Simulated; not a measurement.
## InGaSe: a bulk modulus from differences

It was reached by relaxing an invented guess, and it needn't be the stable form of this composition.

All numbers below come from DFT PBE, scalar-relativistic, plane waves, PAW. Settings of the last relaxation (3-atom cell): 420 eV, 12×12×8 k points, Gaussian smearing of 0.10 eV, no spin polarisation.

```xyz
3
Lattice="4.0541 0.0000 0.0000 -2.0270 3.5109 0.0000 0.0000 0.0000 5.3569" Properties=species:S:1:pos:R:3 pbc="T T T"
In    0.0000    2.3406    1.8194
Ga    2.0270    1.1703    3.8186
Se    0.0000    0.0000    5.2901
```

The cell was set to several volumes, with shape and atoms relaxed at each where symmetry leaves them free. Pressure is positive in compression, and energies count from the lowest row. No row has a gap on its mesh.

```tsv
row	V (Å³/atom)	P (GPa)	ΔE (meV/atom)
1	22.366	5.14	40.6
2	23.128	?	?
3	23.891	1.99	8.1
4	24.653	0.81	1.4
5	25.416	0.00	0.0
6	26.178	-0.49	1.1
7	26.941	-1.09	4.7
8	27.957	-1.69	13.8
```

**Question.** Find B = −V·ΔP/ΔV from rows 4 and 6 and from rows 1 and 3, and from the two its slope B′ and its value B0 at zero pressure.

**Answer.** Rows 4 and 6 give −(24.653 + 26.178)/2 × (-0.49 − (0.81))/(26.178 − 24.653) = 21.7 GPa at a mean pressure of 0.16 GPa. Rows 1 and 3 give −(22.366 + 23.891)/2 × (1.99 − (5.14))/(23.891 − 22.366) = 47.8 GPa at a mean pressure of 3.56 GPa. So B′ = (47.8 − 21.7)/(3.56 − (0.16)) = 7.68 and B0 = 21.7 − 7.68 × (0.16) = 20.5 GPa. A third-order Birch–Murnaghan fit to all the energies gives B0 = 24.2 GPa and B′ = 7.9.

**Question.** Estimate the pressure and energy of row 2.

**Answer.** From row 5, V0 = 25.416 × (1 + (0.00)/20.5) = 25.416 Å³/atom. Murnaghan's form P = (B0/B′)·[(V0/V)^B′ − 1] gives (20.5/7.68) × [(25.416/23.128)^7.68 − 1] = 2.84 GPa; the computed pressure is 3.35 GPa, so the estimate is off by -0.51 GPa. The work of compression from row 3, with the mean of the two pressures, gives ΔE = 8.1 + (2.84 + 1.99)/2 × (23.891 − 23.128)/160.2 × 1000 = 19.6 meV/atom (1 eV/Å³ = 160.2 GPa); the computed value is 20.6 meV/atom.

All volumes keep the k mesh of the relaxed cell. A later test with randomly moved atoms came back to the same energy, though modes that don't fit the test's cell weren't probed.

Wall times with 3 atoms in the input, where recorded: PBE cell relaxation (2 runs), 5.4 s to 1.8 min each; PBE fixed-volume relaxation (7 runs), 49 to 72 s each. They ran on one thread of Intel Xeon 6975P-C (Granite Rapids). Launch command: `dft run input.yaml --threads 1 --pin off --max-ram 2560MiB --backend cpu --events-out ev --progress --plain --runs-dir out`. The times give a sense of scale, and aren't a controlled comparison. The hosts were shared with other jobs. The program was a development build.
